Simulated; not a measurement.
input.yaml

```yaml
crystal:
  lattice:
    - [2.9642618383, 0.0, 0.0]
    - [-1.4821309191, 2.5671260554, 0.0]
    - [0.0, 0.0, 10.922432423]
  atoms:
    - { symbol: Nb, position: [0.0, 1.0, 1.0], spin: 1.0 }
    - { symbol: Nb, position: [0.0, 1.0, 0.5], spin: 1.0 }
    - { symbol: Nb, position: [0.3333333333, 0.6666666667, 0.25], spin: 1.0 }
    - { symbol: Nb, position: [0.6666666667, 0.3333333333, 0.75], spin: 1.0 }
hamiltonian:
  xc: r2scan
  pseudopotentials:
    kind: paw
    paw:
      Nb: "pseudopotentials/Nb.paw"
basis:
  ecutwfc: 500
  fft_grid_basis: typed
kpoints:
  mp_grid: { grid: [17, 17, 4], shift: [0, 0, 0] }
magnetization:
  spin_polarized: true
scf:
  occupations: { method: fermi_dirac, width: 0.05 }
output:
  stress: true
  write_density: true
  write_potential: true
  elf: true
  volumetric_format: npy
```

and its output:

```
Engine: dft, x86_64-unknown-linux-gnu
Pseudopotentials: kind: paw
Pseudopotential: Nb, paw, valence charge 13, recommended cutoff 500 eV (meta_gga) 
Functional definition: r2SCAN
  parameter k0 = 0.174
  parameter k1 = 0.065
  parameter a1 = 4.9479
  exchange = r2scan_x(k0 = k0, k1 = k1, a1 = a1)
  correlation = r2scan_c
Crystal: 4 atoms, lattice volume = 83.116 Å³
Basis set: ecut = 500 eV, 2175 PW (Γ), exchange–correlation on 96×96×320 points (64 copies of the dense FFT grid, shifted against one another)
Bands: 34, of which v1, the nominal top of the filled ones, is band 26 counted from 1 (25 counted from 0)
Symmetry: 24 space group operations
Space group: P63/mmc (ITA 194), of the structure as read, at distance tolerance 4.4e-5 Å
Magnetic group: BNS 194.263 (UNI 1493), of the structure as read, at distance tolerance 4.4e-5 Å
k-points: 99 of 1156
Non-local potential: Nb, projectors of the file, l = 0: 3, l = 1: 2, l = 2: 2, l = 3: 1
PAW form: soft (Blöchl's): semilocal exchange-correlation on the pseudo side does not see the compensation charge
PAW frozen core: Nb, regenerated for the run's functional (the file was generated under x = pbe(κ = 0.804, μ = 0.2195149727645171), c = pbe(β = 0.06672455060314922))
PAW one-centre angular grid: Nb, 590 points (default); XC on 160 Gauss nodes
Initial density: superposition of atomic densities (chi_scale 0.1, normalization cell)
Starting moments: Σ|m| = 4 μB on 4 of 4 sites
Initial wavefunctions: pseudopotential atomic-orbital guess
Functional: x = r2scan, c = r2scan; τ floored in thin density (d = 2e-4 eV/Å³)
SCF iter   1: F=—  HF=-18252.781319 eV  |F-HF|=—  |Δ(HF+E_count)|=         —  Δρ=4.72e-2 (↑4.72e-2 ↓2.83e-2)  dr2=5.61e0  dr2_τ=5.25e-2  dr2_m=1.23e-1  M=2.689 μB ∫|m|=2.689 μB  β_m=0.92  ethr=3.10e-3  ⟨swp⟩=5.0  Hψ=23939  notcnv=0
Mixer restart at iter 1: flushing history
spin=Collinear: Kerker preconditioning applied to the charge; magnetization (m = ρ↑ − ρ↓) channel mixes plain (no charge-response kernel on spin).
SCF iter   2: F=—  HF=-18252.580102 eV  |F-HF|=—  |Δ(HF+E_count)|=   2.01e-1  Δρ=3.08e-2 (↑3.08e-2 ↓2.58e-2)  dr2=3.18e0  dr2_τ=1.61e-2  dr2_m=1.40e-2  M=2.250 μB ∫|m|=2.250 μB  β_m=0.30  ethr=3.10e-3  ⟨swp⟩=2.9  Hψ=13400  notcnv=0  defer=172  κ⁻¹=1.0e0(r=1)
SCF iter   3: F=—  HF=-18252.559966 eV  |F-HF|=—  |Δ(HF+E_count)|=   2.01e-2  Δρ=1.70e-2 (↑9.27e-3 ↓1.70e-2)  dr2=2.65e-1  dr2_τ=4.24e-3  dr2_m=6.62e-2  M=1.269 μB ∫|m|=1.274 μB  β_m=0.30  ethr=3.10e-3  ⟨swp⟩=2.0  Hψ=12743  notcnv=0  defer=172  κ⁻¹=3.7e-2(r=2)
...
this state was not tested for a lower state beside it, because the mixer in use, unlike msr1, does not test its closes by its own steps (another_mixer; see scf.mixing.algorithm and scf.lower_state_search)
SCF converged after 18 iterations
Magnetization: 0.0000 μB (26.0000 up, 26.0000 down)
Absolute magnetization: 0.0000 μB (∫|ρ↑−ρ↓|, with the PAW one-centre terms)
Spin contamination: 0.0000 ħ² per cell (⟨S²⟩ above its minimum at these occupations)
Per-site moments (μB) at R_I (Å): [(7.26745394324357e-6, 1.222758008290043), (7.26745394322602e-6, 1.222758008290043), (7.57488011641237e-6, 1.222758008290043), (7.574880116279465e-6, 1.222758008290043)]
Free energy (F): -18252.890716 eV
Harris-Foulkes:  -18252.890716 eV  (|F-HF|=3.24e-10)
Internal energy: -18252.844787 eV  (E = F + TS)
E sigma→0 (E₀):  -18252.867751 eV
Entropy (-TS):   -0.045929 eV (-11.482 meV/atom)
Fermi energy:    15.300466 eV
--- Per-component energies (eV) ---
  E_band       = -460.346694
  E_kinetic    = 1557.750246
  E_local      = -3120.909542  (includes V_loc(G=0)·N_el)
  E_nonlocal   = 476.335396
  E_hartree    = 967.402260
  E_xc         = -671.660674
  E_vxc        = -936.357062  (∫ρ·V_xc dr)
  E_paw        = -12359.578755  (= ΣΔE_a)
  E_vpaw       = -430.903503  (= ΣTr[D̂ρ^β])
  E_aug_tail   = 0.000018  (compensation charges beyond the density's cutoff)
  E_vtau       = 58.933325  (kinetic-family band-sum trace: ∫τ·v_τ [+ j·A + Jᵃ·Aᵃ] dr)
  E_ewald      = -5101.414014
  E_core_change = -0.769723  (= ΣΔE_core)
  E_smearing   = -0.045929  (= −TS)
  E_closure    = 0.000000  (closes the sum)
  Σ components = -18252.890716   (vs F -18252.890716, Δ=0.00e0)
--- Stress (GPa, compression-positive) ---
      -15.456827       0.000000       0.000000
        0.000000     -15.456827       0.000000
        0.000000       0.000000     -14.724149
  P = ⅓ Tr σ = -15.2126 GPa (-152.126 kbar)
--- Band table (eV; the first three rows and the last of 198) ---
  k-point 0 ↑: bands = ["-41.3964", "-41.3648", "-41.3433", "-41.3114", "-17.0093", "-16.6914", "-16.6762", "-16.3439", "-16.1442", "-16.1442", "-16.1233", "-16.1233", "-16.1042", "-16.1042", "-16.0832", "-16.0832", "9.0172", "10.5022", "10.5097", "11.4828", "14.0664", "14.0673", "14.4062", "15.2760", "15.6872", "15.6872", "15.7848", "15.7848", "15.9263", "15.9263", "16.0378", "16.0378", "18.0583", "18.0583"]
  k-point 1 ↑: bands = ["-41.3934", "-41.3731", "-41.3350", "-41.3144", "-16.9850", "-16.8101", "-16.5554", "-16.3703", "-16.1421", "-16.1421", "-16.1284", "-16.1284", "-16.0991", "-16.0991", "-16.0852", "-16.0852", "9.1302", "9.9435", "11.0030", "11.4497", "14.1114", "14.2198", "14.3594", "15.0670", "15.7051", "15.7051", "15.7792", "15.7792", "15.9305", "15.9305", "16.0145", "16.0145", "18.1139", "18.1139"]
  k-point 2 ↑: bands = ["-41.3849", "-41.3849", "-41.3229", "-41.3229", "-16.9154", "-16.9154", "-16.4450", "-16.4450", "-16.1363", "-16.1363", "-16.1363", "-16.1363", "-16.0911", "-16.0911", "-16.0911", "-16.0911", "9.4546", "9.4546", "11.3152", "11.3152", "14.2406", "14.2406", "14.6102", "14.6102", "15.7470", "15.7470", "15.7470", "15.7470", "15.9642", "15.9642", "15.9642", "15.9642", "18.2603", "18.2603"]
  k-point 98 ↓: bands = ["-41.1965", "-41.1965", "-41.1746", "-41.1746", "-16.9296", "-16.9296", "-16.8769", "-16.8769", "-16.7937", "-16.7937", "-16.7334", "-16.7334", "-16.4819", "-16.4819", "-16.4499", "-16.4499", "13.1183", "13.1183", "13.5595", "13.5595", "13.8120", "13.8120", "13.9759", "13.9759", "14.8198", "14.8198", "14.8407", "14.8407", "16.2910", "16.2910", "17.1392", "17.1392", "18.7291", "18.7291"]
```

A run of the r2SCAN equation of state behind this (4 atoms in its input) needed 61 s of wall time on 2 threads of Arm Neoverse V1, with a peak memory of 0.78 GiB. The command was `dft run input.yaml --threads 2 --pin off --max-ram 6144MiB --backend cpu --events-out ev --progress --plain --runs-dir out`. The host was shared, and the program was a development build.
